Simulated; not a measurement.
The guess for TmGa3Hg3As2N4 was proposed by analogy with related compounds (P3m1, No. 156). Its size is a guess.

```cif
data_structure
_symmetry_space_group_name_H-M 'P3m1'
_symmetry_Int_Tables_number 156
_cell_length_a 7.1000
_cell_length_b 7.1000
_cell_length_c 5.4500
_cell_angle_alpha 90.000
_cell_angle_beta 90.000
_cell_angle_gamma 120.000
_cell_volume 237.93
loop_
_atom_site_label
_atom_site_type_symbol
_atom_site_symmetry_multiplicity
_atom_site_Wyckoff_symbol
_atom_site_fract_x
_atom_site_fract_y
_atom_site_fract_z
_atom_site_occupancy
Tm1 Tm 1 a 0.00000 0.00000 0.00000 1
Ga1 Ga 3 d 0.00000 0.50000 0.00000 1
Hg1 Hg 3 d 0.50000 0.00000 0.47000 1
As1 As 1 b 0.33333 0.66667 0.55000 1
As2 As 1 c 0.66667 0.33333 0.33000 1
N1 N 3 d 0.83330 0.66660 0.97000 1
N2 N 1 b 0.33333 0.66667 0.03000 1
```

Method: DFT PBE, scalar-relativistic, plane waves, PAW, and for the lanthanide a 4f-in-core norm-conserving potential. Cutoff 690 eV, Gaussian smearing, Γ-centred meshes. Cell and atoms relax first on a coarse mesh, the cell is then made exact in the group found at 0.06 to 0.08 Å, and last on a converged mesh; the steps can't lower the symmetry of their start. No spin polarisation.

A guess keeps its type if space group and coordination stay and the shape of the cell changes little (axis ratios within about 15 %, angles within 6°); the volume may change.

**Question.** Does this structure survive the relaxation?

**Answer.** It doesn't keep its type. The symmetry stays P3m1 (No. 156). The volume per atom grows by 64.4 %, from 18.3 to 30.1 Å³. The shortest distance goes from 2.06 Å (Ga–N and Tm–N) to 1.87 Å (Ga–N). The ratio c/a of the conventional cell changes by a factor of 2.08. Counting neighbours within 15 % of an atom's shortest distance, the start has As 3, Ga 3, Hg 2, N 3, Tm 3 and the end As 3, Ga 3, Hg 2, N 3, Tm 3. In detail, at the end Tm has 3 N at 2.09 Å and 6 Ga at 3.39 Å; Ga is surrounded by 3 N at 1.87–1.92 Å, 4 Ga at 3.24–3.32 Å and 2 Tm at 3.39 Å; Hg is surrounded by 2 As at 2.56–2.57 Å and 4 Hg at 3.27–3.29 Å; around As on its first site lie 3 Hg at 2.56 Å; N on a site of symmetry m is surrounded by 2 Ga at 1.87 Å and 1 Tm at 2.09 Å; 2 more sites not described.

```xyz
13
Lattice="6.5621 0.0000 0.0000 -3.2811 5.6830 0.0000 0.0000 0.0000 10.4858" Properties=species:S:1:pos:R:3 pbc="T T T"
Tm    0.0000    0.0000    0.5478
Ga    4.9025    2.8304   10.1651
Ga    1.6597    2.8304   10.1651
Ga    3.2811    0.0221   10.1651
Hg    3.2811    0.0044    4.9726
Hg    4.9178    2.8393    4.9726
Hg    1.6444    2.8393    4.9726
As    0.0000    3.7887    6.6839
As    3.2811    1.8943    3.2296
N     3.2811    3.7524   10.2212
N     0.0000    3.7887   10.2465
N     1.6720    0.9653   10.2212
N     4.8902    0.9653   10.2212
```

Energies over the elements count from the elements' standard structures at the same level (N₂ as a molecule), with no fitted energy shifts. The references include crystalline Hg.

**Question.** At what energy does it end?

**Answer.** −0.114 eV/atom.

The last run used a 6×6×4 mesh (in the run's order of axes) for its 13-atom cell and Gaussian smearing of 0.02 eV. Weakly bound directions are ill-defined at this level, which has no dispersion term. These runs have no spin–orbit coupling, which can matter for Hg. The reference form of As is held partly by dispersion forces, which this level lacks. A structure relaxed within its symmetry needn't be a true minimum. Another cell of the same search, in P1, lies 29 meV/atom lower, so this cell isn't the stable form at this level.

The lanthanide is trivalent by construction, without f bands, f moments or other valences. The reference runs of the other elements, and any phases without the lanthanide, used 420 eV, which shifts energies against them by under 10 meV/atom. The lanthanide's reference is the lowest of its hcp, dhcp and fcc cells.

Run times: 3 of the runs behind this (PBE cell relaxation; inputs of 13 atoms) took 4.7 to 35 min of wall time each, on one thread of Intel Xeon 6975P-C (Granite Rapids). Launch command: `dft run input.yaml --threads 1 --pin off --max-ram 2816MiB --backend cpu --events-out ev --progress --plain --runs-dir out`. The hosts were shared, and the program was a development build.
